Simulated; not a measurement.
Theory: DFT PBE, scalar-relativistic, plane waves, PAW. Several structures of Zn3CdTe4 were relaxed, and the powder pattern of one of them was computed from 10° to 70° in 2θ (λ = 1.5406 Å; lines under 1 % are left out).

Cu Kα1 powder pattern (kinematic, no thermal factors).
```json
{"2θ (°)": "22.79", "relative intensity": "2"}
{"2θ (°)": "26.26", "relative intensity": "11"}
{"2θ (°)": "30.34", "relative intensity": "100"}
{"2θ (°)": "30.54", "relative intensity": "48"}
{"2θ (°)": "31.41", "relative intensity": "2"}
{"2θ (°)": "38.28", "relative intensity": "2"}
{"2θ (°)": "43.45", "relative intensity": "37"}
{"2θ (°)": "43.59", "relative intensity": "71"}
{"2θ (°)": "51.48", "relative intensity": "4"}
{"2θ (°)": "51.73", "relative intensity": "1"}
{"2θ (°)": "54.04", "relative intensity": "37"}
{"2θ (°)": "63.13", "relative intensity": "12"}
{"2θ (°)": "63.58", "relative intensity": "5"}
{"2θ (°)": "64.02", "relative intensity": "1"}
{"2θ (°)": "69.80", "relative intensity": "1"}
```

Question: Which structure gives it?
A.

```
Zn Cd Te
1.0
     4.43807    0.00000    0.00000
     0.00000    8.89850    0.00000
     0.00000    0.00000    6.29377
Zn Cd Te
3 1 4
Direct
  0.00000 0.75819 0.00030
  0.50000 0.00000 0.50089
  0.00000 0.24181 0.00030
  0.50000 0.50000 0.50080
  0.50000 0.76198 0.75948
  0.00000 0.00000 0.25757
  0.50000 0.23802 0.75948
  0.00000 0.50000 0.22118
```

B.

```
Zn Cd Te
1.0
     4.43188    0.00000    0.00000
    -2.21594    3.83812    0.00000
     0.00000    0.00000   14.64923
Zn Cd Te
3 1 4
Direct
  0.33333 0.66667 0.50017
  0.66667 0.33333 0.25721
  0.66667 0.33333 0.74247
  0.33333 0.66667 0.00345
  0.33333 0.66667 0.19781
  0.33333 0.66667 0.68336
  0.66667 0.33333 0.44045
  0.66667 0.33333 0.92507
```

C.

```
Zn Cd Te
1.0
     4.16217    0.00000    0.00000
     0.00000    4.16217    0.00000
     0.00000    0.00000   11.69799
Zn Cd Te
3 1 4
Direct
  0.00000 0.00000 0.75443
  0.50000 0.50000 0.00000
  0.00000 0.00000 0.24557
  0.50000 0.50000 0.50000
  0.00000 0.00000 0.00000
  0.50000 0.50000 0.23933
  0.00000 0.00000 0.50000
  0.50000 0.50000 0.76067
```

D.

```
Zn Cd Te
1.0
     6.28757    0.00000    0.00000
     0.00000    6.28757    0.00000
     0.00000    0.00000    6.28757
Zn Cd Te
3 1 4
Cartesian
  3.1438 0.0000 0.0000
  0.0000 0.0000 3.1438
  0.0000 3.1438 0.0000
  3.1438 3.1438 3.1438
  4.7744 1.5132 4.7744
  4.7744 4.7744 1.5132
  1.5132 1.5132 1.5132
  1.5132 4.7744 4.7744
```

Answer: C. Its strongest line, at 2θ = 30.34°, has d = λ/(2 sin θ) = 2.943 Å and is the (1 1 0) reflection of the conventional P4/mmm cell with a = 4.162 Å, c = 11.698 Å. The others have their strongest lines at 24.5° (A); 23.2° (B); 24.5° (D).

The cells needn't be stable.
